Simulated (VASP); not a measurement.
# Al2GaN3 (P3m1) in VASP: density of states with PBE

Aim: the density of states of Al2GaN3 with PBE.

Program: VASP 6.6.1. These are calculated values, not measurements. Logs are shortened: lines on timing, memory, paths and dates and some standing lists are left out, and cuts for length are marked.

**1. The crystal as given**

It takes space group P3m1 (No. 156, trigonal). The conventional cell has a = 3.147 Å, b = 3.147 Å, c = 7.709 Å, α = 90.00°, β = 90.00°, γ = 120.00°. Al (site symmetry 3m) has 4 N at 1.90 to 1.92 Å as nearest neighbours. Around Al (site symmetry 3m) lie 4 N at 1.91 to 1.92 Å. Ga (site symmetry 3m) is surrounded by 4 N at 1.95 to 1.98 Å. Around N (site symmetry 3m) lie 1 Al at 1.90 Å and 3 Ga at 1.95 Å. N (site symmetry 3m) is surrounded by 4 Al at 1.91 to 1.92 Å. N (site symmetry 3m) is surrounded by 3 Al at 1.92 Å and 1 Ga at 1.98 Å.

The cell was built by a generator and needn't be a form met in nature.

**2. Density of states, PBE**

POSCAR reads:

```
Al2GaN3                                 
1.0
    3.1468487241     -0.0000000000     -0.0000000000
   -1.5734243570      2.7252509346      0.0000000000
    0.0000000000      0.0000000000      7.7093635823
  Al              Ga              N             
     2     1     3
Direct
     0.6666666699999979    0.3333333300000021    0.6637150573260266
     0.3333333300000021    0.6666666699999979    0.3357995230209938
     1.0000000000000000    1.0000000000000000    0.0003330551778641
     0.6666666699999979    0.3333333300000021    0.9096908526168991
     0.3333333300000021    0.6666666699999979    0.5833931686758163
     1.0000000000000000    1.0000000000000000    0.2569710631823945
```

INCAR.step1 reads:

```
SYSTEM = Al2GaN3
ALGO = Normal ; EDIFF = 1E-6
ENCUT = 520 ; GGA = PE
ISIF = 2 ; ISMEAR = 0
KPAR = 4 ; LASPH = .TRUE.
LCHARG = .TRUE. ; LREAL = .FALSE.
LWAVE = .FALSE. ; NBANDS = 26
NELM = 60 ; PREC = Accurate
SIGMA = 0.03
```

KPOINTS.step1 reads:

```
k-points
0
G
  10 10 4
  0 0 0
```

INCAR.step2 reads:

```
SYSTEM = Al2GaN3
ALGO = Normal ; EDIFF = 1E-6
ENCUT = 520 ; GGA = PE
ICHARG = 11 ; ISIF = 2
ISMEAR = -5 ; KPAR = 4
LASPH = .TRUE. ; LCHARG = .FALSE.
LORBIT = 11 ; LREAL = .FALSE.
LWAVE = .FALSE. ; NBANDS = 26
NEDOS = 2001 ; NELM = 60
PREC = Accurate ; SIGMA = 0.03
```

KPOINTS.step2 reads:

```
k-points
0
G
  15 15 6
  0 0 0
```

Potentials or basis: VASP PAW PBE potentials, release 64 (Al, Ga_d, N).

Run with:

```sh
$ cat potpaw_PBE.64/Al/POTCAR potpaw_PBE.64/Ga_d/POTCAR potpaw_PBE.64/N/POTCAR > POTCAR
$ cp INCAR.step1 INCAR
$ cp KPOINTS.step1 KPOINTS
$ mpirun -np 4 vasp_std > vasp.out
$ cp INCAR.step2 INCAR
$ cp KPOINTS.step2 KPOINTS
$ mpirun -np 4 vasp_std > vasp.out
```

OUTCAR:

```text
SYSTEM = Al2GaN3
   EDIFF = 1E-6
   ENCUT = 520
   GGA = PE
   ICHARG = 11
   ISIF = 2
   ISMEAR = -5
   LASPH = .TRUE.
   LORBIT = 11
   LREAL = .FALSE.
   NELM = 60
   PREC = Accurate

 ion  position               nearest neighbor table
   1  0.667  0.333  0.664-   4 1.90   5 1.92   5 1.92   5 1.92   2 3.11   2 3.11   2 3.11
   2  0.333  0.667  0.336-   5 1.91   6 1.92   6 1.92   6 1.92   1 3.11   1 3.11   1 3.11
   3  0.000  0.000  0.000-   4 1.95   4 1.95   4 1.95   6 1.98
   4  0.667  0.333  0.910-   1 1.90   3 1.95   3 1.95   3 1.95
   5  0.333  0.667  0.583-   2 1.91   1 1.92   1 1.92   1 1.92
   6  0.000  0.000  0.257-   2 1.92   2 1.92   2 1.92   3 1.98

  LATTYP: Found a hexagonal cell.
 ALAT       =     3.1468487241
 C/A-ratio  =     2.4498678704

  Lattice vectors:

 A1 = (   3.1468487241,   0.0000000000,   0.0000000000)
 A2 = (  -1.5734243570,   2.7252509346,   0.0000000000)
 A3 = (   0.0000000000,   0.0000000000,   7.7093635823)

Analysis of symmetry for initial positions (statically):
=====================================================================
 Subroutine PRICEL returns:
 Original cell was already a primitive cell.

 Routine SETGRP: Setting up the symmetry group for a
 hexagonal supercell.

 Subroutine GETGRP returns: Found  6 space group operations
 (whereof  6 operations were pure point group operations)
 out of a pool of 24 trial point group operations.

The static configuration has the point symmetry C_3v.

Analysis of symmetry for dynamics (positions and initial velocities):
=====================================================================
 Subroutine PRICEL returns:
 Original cell was already a primitive cell.

 Routine SETGRP: Setting up the symmetry group for a
 hexagonal supercell.

 Subroutine GETGRP returns: Found  6 space group operations
 (whereof  6 operations were pure point group operations)
 out of a pool of 24 trial point group operations.

The dynamic configuration has the point symmetry C_3v.

 Subroutine INISYM returns: Found  6 space group operations
 (whereof  6 operations are pure point group operations),
 and found     1 'primitive' translations

----------------------------------------------------------------------------------------

                                     Primitive cell

  volume of cell :      66.1151

  direct lattice vectors                    reciprocal lattice vectors
     3.146848724  0.000000000  0.000000000     0.317778224  0.183469343  0.000000000
[... 106 lines left out ...]
   PSTRESS=    0.0 pullay stress
   NELECT =      34.0000    total number of electrons
   NUPDOWN=      -1.0000    fix difference up-down
   EMIN   =  10.00;   EMAX   =-10.00  energy-range for DOS
   EFERMI =   0.00;   METHOD = LEGACY
   ISMEAR =    -5;   SIGMA  =   0.03  broadening in eV -4-tet -1-fermi 0-gaus
   EFERMI_NEDOS =   21; number of points for ismear=-14 and -15
   IALGO  =     38    algorithm
   IMIX   =      4    mixing-type and parameters
     AMIX     =   0.40;   BMIX     =  1.00
     AMIX_MAG =   1.60;   BMIX_MAG =  1.00
  volume/ion in A,a.u.               =      11.02        74.36
  Fermi-wavevector in a.u.,A,eV,Ry     =   1.311598  2.478561 23.405967  1.720290
  Thomas-Fermi vector in A             =   2.442049
   LORBIT       =     11    0 simple, 1 ext, 2 COOP (PROOUT), +10 PAW based schemes
   GGA     = PE    functional components
   LHFCALC =     F    Hartree Fock is set to
   AEXX    =    0.0000 exact exchange contribution
   IVDW    =     0    specifies the selected vdW correction
   LEPSILON=     F    determine dielectric tensor
   LRPA    =     F    only Hartree local field effects (RPA)
 non-spin polarized calculation
 Fermi weights with tetrahedron method with Bloechl corrections
  energy-cutoff  :      520.00
  volume of cell :       66.12
 maximum number of plane-waves:      1811

 number of electron      34.0000016 magnetization

 Free energy of the ion-electron system (eV)
  ---------------------------------------------------
  ext. energy  EPLUGINS =         0.00000000
  ---------------------------------------------------
  free energy    TOTEN  =       -41.80997904 eV

  energy without entropy =      -41.80997904  energy(sigma->0) =      -41.80997904

 E-fermi :   5.7365     XC(G=0): -11.0848

 val. band max:        5.7301365989   @ k =   0.0000   0.0000   0.0000
 cond. band min:       8.5595974591   @ k =   0.0000   0.0000   0.0000
 fundamental gap:      2.8294608602
 Fermi energy:         5.7365480982

 k-point     1 :       0.0000    0.0000    0.0000
  band No.  band energies     occupation
      1      -9.6898      2.00000
      2      -8.8708      2.00000
      3      -8.2216      2.00000
      4      -7.3891      2.00000
      5      -7.3891      2.00000
      6      -7.1245      2.00000
[... 685 lines left out ...]
     25      17.0995      0.00000
     26      17.5819      0.00000

 [... further k-points ...]
[... 5 lines left out ...]
  --------------------------------------------------------------------------------------
  -------------------------------------------------------------------------------------
  Total       -0.1235488     -0.1235488     -0.1122066     -0.0000000     -0.0000000      0.0000000
  in kB       -2.9939755     -2.9939755     -2.7191185     -0.0000000     -0.0000000      0.0000000
  external PRESSURE =      -2.9023565 kB  Pullay stress =       0.0000000 kB

 VOLUME and BASIS-vectors are now :
 -----------------------------------------------------------------------------
  energy-cutoff  :      520.00
  volume of cell :       66.12
      direct lattice vectors                 reciprocal lattice vectors
     3.146848724  0.000000000  0.000000000     0.317778224  0.183469343  0.000000000
    -1.573424357  2.725250935  0.000000000     0.000000000  0.366938687  0.000000000
     0.000000000  0.000000000  7.709363582     0.000000000  0.000000000  0.129712393

 POSITION                                       TOTAL-FORCE (eV/Angst)
 -----------------------------------------------------------------------------------
      1.57342      0.90842      5.11682        -0.000000     -0.000000     -0.002797
     -0.00000      1.81683      2.58880        -0.000000     -0.000000      0.000089
      0.00000      0.00000      0.00257        -0.000000      0.000000      0.001143
      1.57342      0.90842      7.01314         0.000000      0.000000      0.005197
     -0.00000      1.81683      4.49759         0.000000     -0.000000     -0.002585
      0.00000      0.00000      1.98108        -0.000000     -0.000000     -0.001047
 -----------------------------------------------------------------------------------
    total drift:                                0.000226     -0.000131     -0.000034

  FREE ENERGIE OF THE ION-ELECTRON SYSTEM (eV)
  ---------------------------------------------------
  free  energy   TOTEN  =       -41.8099790408 eV

  energy  without entropy=      -41.8099790408  energy(sigma->0) =      -41.80997904

 total charge

# of ion       s       p       d       tot
------------------------------------------
    1        0.366   0.426   0.000   0.792
    2        0.366   0.427   0.000   0.793
    3        0.787   0.902  10.177  11.866
    4        1.225   2.552   0.000   3.776
    5        1.221   2.607   0.000   3.828
    6        1.222   2.578   0.000   3.800
--------------------------------------------------
tot          5.187   9.492  10.177  24.857
```

OUTCAR.step1:

```text
SYSTEM = Al2GaN3
   EDIFF = 1E-6
   ENCUT = 520
   GGA = PE
   ISIF = 2
   ISMEAR = 0
   LASPH = .TRUE.
   LREAL = .FALSE.
[... 933 lines left out ...]
      1.57342      0.90842      7.01314         0.000000     -0.000000     -0.000812
     -0.00000      1.81683      4.49759        -0.000000      0.000000     -0.002589
      0.00000      0.00000      1.98108        -0.000000     -0.000000      0.002032
 -----------------------------------------------------------------------------------
    total drift:                                0.000001     -0.000002      0.000147

  FREE ENERGIE OF THE ION-ELECTRON SYSTEM (eV)
  ---------------------------------------------------
  free  energy   TOTEN  =       -41.8110041025 eV

  energy  without entropy=      -41.8110041025  energy(sigma->0) =      -41.81100410
```

OSZICAR.step1:

```text
N       E                     dE             d eps       ncg     rms          rms(c)
DAV:   1     0.249538093064E+03    0.24954E+03   -0.15821E+04  2808   0.170E+03
DAV:   2    -0.141340262346E+02   -0.26367E+03   -0.24042E+03  3008   0.417E+02
DAV:   3    -0.474036027658E+02   -0.33270E+02   -0.32718E+02  3154   0.123E+02
DAV:   4    -0.485157431697E+02   -0.11121E+01   -0.11073E+01  3292   0.247E+01
DAV:   5    -0.485456284453E+02   -0.29885E-01   -0.29852E-01  3658   0.385E+00    0.143E+01
DAV:   6    -0.417182348981E+02    0.68274E+01   -0.19235E+01  3966   0.479E+01    0.467E+00
DAV:   7    -0.418379538991E+02   -0.11972E+00   -0.19088E+00  3180   0.935E+00    0.348E+00
DAV:   8    -0.418295826981E+02    0.83712E-02   -0.23514E-01  3738   0.535E+00    0.872E-01
DAV:   9    -0.418102169302E+02    0.19366E-01   -0.63708E-02  3962   0.387E+00    0.387E-01
DAV:  10    -0.418105984550E+02   -0.38152E-03   -0.86655E-03  3270   0.590E-01    0.186E-01
DAV:  11    -0.418109927374E+02   -0.39428E-03   -0.54345E-04  3318   0.197E-01    0.697E-02
DAV:  12    -0.418110013803E+02   -0.86429E-05   -0.10075E-04  3484   0.800E-02    0.164E-02
DAV:  13    -0.418110041848E+02   -0.28045E-05   -0.25010E-05  3424   0.355E-02    0.106E-02
DAV:  14    -0.418110041025E+02    0.82259E-07   -0.18101E-06  2738   0.125E-02
   1 F= -.41811004E+02 E0= -.41811004E+02  d E =-.181670E-25
```

It took 88 s on 4 MPI ranks of Intel Xeon Platinum 8259CL at 2.50GHz (Skylake/Cascade Lake), shared host; peak memory 0.34 GiB.

Results:

```
Valence electrons inside the program's atomic spheres : Al 0.79; Ga 11.87; N 3.78, 3.83, 3.80
```

States per cell in windows of 0.5 eV (zero at the valence-band top; states under -8 eV left out):
| from (eV) | total | N4_p | N6_p | N5_p | Ga3_s | Ga3_p | Ga3_d |
| --- | --- | --- | --- | --- | --- | --- | --- |
| -8.0 | 0.00 | 0.00 | 0.00 | 0.00 | 0.00 | 0.00 | 0.00 |
| -7.5 | 0.00 | 0.00 | 0.00 | 0.00 | 0.00 | 0.00 | 0.00 |
| -7.0 | 0.00 | 0.00 | 0.00 | 0.00 | 0.00 | 0.00 | 0.00 |
| -6.5 | 0.35 | 0.05 | 0.02 | 0.02 | 0.07 | 0.02 | 0.00 |
| -6.0 | 0.89 | 0.15 | 0.06 | 0.04 | 0.19 | 0.03 | 0.01 |
| -5.5 | 1.57 | 0.16 | 0.17 | 0.13 | 0.19 | 0.03 | 0.02 |
| -5.0 | 1.50 | 0.08 | 0.20 | 0.20 | 0.03 | 0.03 | 0.02 |
| -4.5 | 0.70 | 0.05 | 0.06 | 0.11 | 0.02 | 0.02 | 0.02 |
| -4.0 | 1.00 | 0.10 | 0.11 | 0.14 | 0.02 | 0.04 | 0.02 |
| -3.5 | 1.26 | 0.15 | 0.15 | 0.17 | 0.03 | 0.06 | 0.02 |
| -3.0 | 1.40 | 0.17 | 0.20 | 0.21 | 0.02 | 0.07 | 0.02 |
| -2.5 | 2.16 | 0.28 | 0.35 | 0.35 | 0.02 | 0.12 | 0.03 |
| -2.0 | 2.36 | 0.33 | 0.41 | 0.42 | 0.01 | 0.12 | 0.04 |
| -1.5 | 2.49 | 0.39 | 0.46 | 0.46 | 0.01 | 0.11 | 0.05 |
| -1.0 | 1.73 | 0.37 | 0.29 | 0.30 | 0.00 | 0.08 | 0.06 |
| -0.5 | 0.56 | 0.22 | 0.06 | 0.05 | 0.00 | 0.03 | 0.04 |
| 0.0 | 0.00 | 0.00 | 0.00 | 0.00 | 0.00 | 0.00 | 0.00 |
| 0.5 | 0.00 | 0.00 | 0.00 | 0.00 | 0.00 | 0.00 | 0.00 |
| 1.0 | 0.00 | 0.00 | 0.00 | 0.00 | 0.00 | 0.00 | 0.00 |
| 1.5 | 0.00 | 0.00 | 0.00 | 0.00 | 0.00 | 0.00 | 0.00 |
| 2.0 | 0.00 | 0.00 | 0.00 | 0.00 | 0.00 | 0.00 | 0.00 |
| 2.5 | 0.00 | 0.00 | 0.00 | 0.00 | 0.00 | 0.00 | 0.00 |
| 3.0 | 0.07 | 0.00 | 0.00 | 0.00 | 0.00 | 0.00 | 0.00 |
| 3.5 | 0.23 | 0.01 | 0.01 | 0.01 | 0.01 | 0.01 | 0.01 |
| 4.0 | 0.41 | 0.02 | 0.02 | 0.01 | 0.01 | 0.02 | 0.01 |
| 4.5 | 0.64 | 0.04 | 0.03 | 0.03 | 0.02 | 0.03 | 0.01 |
| 5.0 | 0.89 | 0.05 | 0.05 | 0.04 | 0.03 | 0.04 | 0.02 |
| 5.5 | 1.44 | 0.08 | 0.09 | 0.08 | 0.08 | 0.07 | 0.04 |
| 6.0 | 1.30 | 0.08 | 0.06 | 0.07 | 0.11 | 0.06 | 0.04 |
| 6.5 | 0.98 | 0.07 | 0.05 | 0.05 | 0.06 | 0.04 | 0.03 |
| 7.0 | 0.26 | 0.02 | 0.02 | 0.01 | 0.03 | 0.01 | 0.01 |
| 7.5 | 1.12 | 0.13 | 0.07 | 0.04 | 0.19 | 0.04 | 0.03 |
